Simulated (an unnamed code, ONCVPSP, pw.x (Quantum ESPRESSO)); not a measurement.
Equation-of-state test of one ONCV potential (nitrogen)

nitrogen, optimised norm-conserving Vanderbilt (ONCV), made with ONCVPSP 4.0.1 (PBE, scalar-relativistic). Core [He], reference 2s2 2p3. Waves: 2s: rc 0.75 bohr, ncon 3, nbas 7, qcut 10.3 1/bohr, 2 projectors, debl 2.7 Ha; 2p: rc 2.50 bohr, ncon 5, nbas 9, qcut 5.8 1/bohr, 1 projector. Local part: polynomial inside 0.60 bohr (lpopt 5, dvloc0 4 Ha). Core correction: Teter function, fcfact 4.5, rcfact 1.6.

Atomic tests: cutoffs needed: 31 Ha and 40 Ha (the cutoffs (Ha) at which the residual kinetic energy of the hardest occupied pseudo-wave falls to 1 and 0.1 mHa per electron); ghost test: no bound ghost flagged; no localised positive-energy state flagged; configuration tests: 1 of 4 tests not solved or not reliable.

Crystal test: bcc N in pw.x 7.5, no spin, 18³ k-points, Fermi–Dirac smearing 0.01 Ry, cutoffs 95/380 Ry. The reference is all-electron LAPW (unnamed code) with the same functional, mesh and smearing; V0 and B0 come from Birch–Murnaghan fits to the pressures at five volumes. Errors are pseudo minus all-electron; Δ is the rms difference of the E(V) curves that follow from these fits, minima aligned, over ±6 % about the mean V0. Mesh and smearing are coarse, so the numbers serve the comparison and aren't converged zero-temperature values; the lattice is a test structure that the element need not adopt. Spin polarisation is left out.

All-electron: a0 = 2.438 Å (V0 = 7.24 Å³/atom), B0 = 184.8 GPa.

Q: How far does the potential miss the all-electron equation of state?

A: mean pressure error (GPa): +4.90; a0 (Å): 2.459; a0 error (%): +0.88; B0 error (%): -4.7; Δ (meV/atom): 7.6. The largest radius (2.50 bohr) exceeds half the bond length (2.00 bohr), so the spheres overlap, which is one possible source of error among others. This is a poor potential for the solid. Atomic configuration tests: 1 of 4 tests not solved or not reliable.

| V (Å³/atom) | P all-electron (GPa) | P pseudo (GPa) |
| --- | --- | --- |
| 6.885 | 10.40 | 15.86 |
| 7.066 | 4.82 | 9.97 |
| 7.247 | -0.09 | 4.79 |
| 7.428 | -4.43 | 0.20 |
| 7.609 | -8.24 | -3.86 |

Q: At the middle volume, how do free energy and pressure move when the wave cutoff is lowered (ecutrho kept at four times it)?

A:

```json
{"cutoff (Ry)": "43", "shift of F (meV/atom)": "+437.6", "shift of P (GPa)": "-28.15"}
{"cutoff (Ry)": "57", "shift of F (meV/atom)": "+92.2", "shift of P (GPa)": "-9.50"}
{"cutoff (Ry)": "76", "shift of F (meV/atom)": "+5.2", "shift of P (GPa)": "-1.08"}
```

The run at the middle volume (195 k-points, 5 iterations) took about 12 s on one core of a shared host (Intel(R) Xeon(R) Processor @ 2.60GHz, 24 threads, 31 GiB, load 12).
